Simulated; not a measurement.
A crystal in the fcc structure was computed with r²SCAN (all-electron LAPW, point nucleus), no spin polarisation, no spin–orbit coupling, Fermi–Dirac smearing of 0.1 eV, k-spacing 0.18 to 0.19 Å⁻¹. It has a₀ = 3.893 Å and B₀ = 386 GPa.

Which is it?
A. Re
B. Be
C. La
D. Zn
E. Pd

A. The five: Re 3.893 Å, 386 GPa; Zn 3.853 Å, 87 GPa; La 5.297 Å, 24 GPa; Pd 3.910 Å, 183 GPa; Be 3.162 Å, 120 GPa.

Model structures, not the usual forms at ambient conditions (metastable or hypothetical): Re, Zn, La, Be. The k-mesh is modest, so these values aren't fully converged in k.
